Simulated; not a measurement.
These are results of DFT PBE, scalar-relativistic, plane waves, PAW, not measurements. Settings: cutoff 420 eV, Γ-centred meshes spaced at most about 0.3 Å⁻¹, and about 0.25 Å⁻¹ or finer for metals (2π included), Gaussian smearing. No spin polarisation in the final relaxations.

Temperature and zero-point effects are left out.

Two forms of Ge5S were relaxed alike.

A.

Space group F-43m (No. 216). a = 7.822 Å, b = 7.822 Å, c = 7.822 Å, α = 90.00°, β = 90.00°, γ = 90.00°
```tsv
atom	site	symmetry	x	y	z
Ge	16e	.3m	0.6251	0.1251	0.1251
Ge	4c	-43m	0.2500	0.2500	0.2500
S	4a	-43m	0.0000	0.0000	0.0000
```

B.

Space group P6/mmm (No. 191). a = 5.247 Å, b = 5.247 Å, c = 5.187 Å, α = 90.00°, β = 90.00°, γ = 120.00°
| atom | site | symmetry | x | y | z |
| --- | --- | --- | --- | --- | --- |
| Ge | 2c | -6m2 | 0.3333 | 0.6667 | 0.0000 |
| Ge | 3g | mmm | 0.5000 | 0.0000 | 0.5000 |
| S | 1a | 6/mmm | 0.0000 | 0.0000 | 0.0000 |

Question: Which form is favoured at zero pressure, and by what margin per atom?

Answer: B is lower, by 20 meV/atom. A has space group F-43m (No. 216), 19.9 Å³/atom and no gap on its mesh; B has space group P6/mmm (No. 191), 20.6 Å³/atom and no gap. Counting Ge atoms around S (those within 1.25 times the shortest such distance or 1.15 times the sum of covalent radii; a plus sign parts nearer from farther groups; the shortest distance is added where it exceeds 1.18 times the sum of covalent radii), A has S 16 from 3.2 Å and B has S 6+12 from 3.0 Å. B holds Ge–Ge nets (shortest 2.62 Å); in A the shortest Ge–Ge distance is 2.76 Å, near bonding range too. The lower one is the more open, so pressure narrows the difference. Even the lower one lies +0.45 eV/atom against the reference forms of the elements (uncorrected), so neither is stable at this level. Both come from invented guesses. A third cell relaxed alike, in P-6m2, lies 199 meV/atom below the lower of the two.

Cells relaxed within their symmetry can be saddle points.

The preference for B is slight beside the energy by which both forms lie above the elements, so the main result is that neither packing suits Ge5S. Both place sulfur in a large cage of germanium, an arrangement typical of intermetallics with a big electropositive atom at the centre. Sulfur is instead small and electronegative, and favours a few short, directional bonds to germanium. At 3.0 Å and beyond, the Ge–S contacts are far too long for normal covalent bonds, while the germanium atoms lose their preferred tetrahedral bonding. The absence of a gap fits this delocalised, poorly saturated bonding.

B's small advantage probably comes from its shorter Ge–Ge and nearest Ge–S contacts, though even its Ge–Ge links are stretched relative to elemental germanium. Because the margin is small and A is denser, moderate compression could reverse the order. The P-6m2 cell shows that much better arrangements exist at this composition, yet it too remains above the elements. Germanium monosulfide plus germanium would be a stricter test, since that sulfide is itself a stable compound.

Run times: 3 of the runs behind this (PBE cell relaxation; inputs of 6 atoms) took 71 s to 14 min of wall time each, on one thread of Intel Xeon Platinum 8259CL (Skylake/Cascade Lake). Launch command: `dft run input.yaml --threads 1 --pin off --max-ram 2560MiB --backend cpu --events-out ev --progress --plain --runs-dir out`. The hosts were shared with other jobs. The program was a development build.
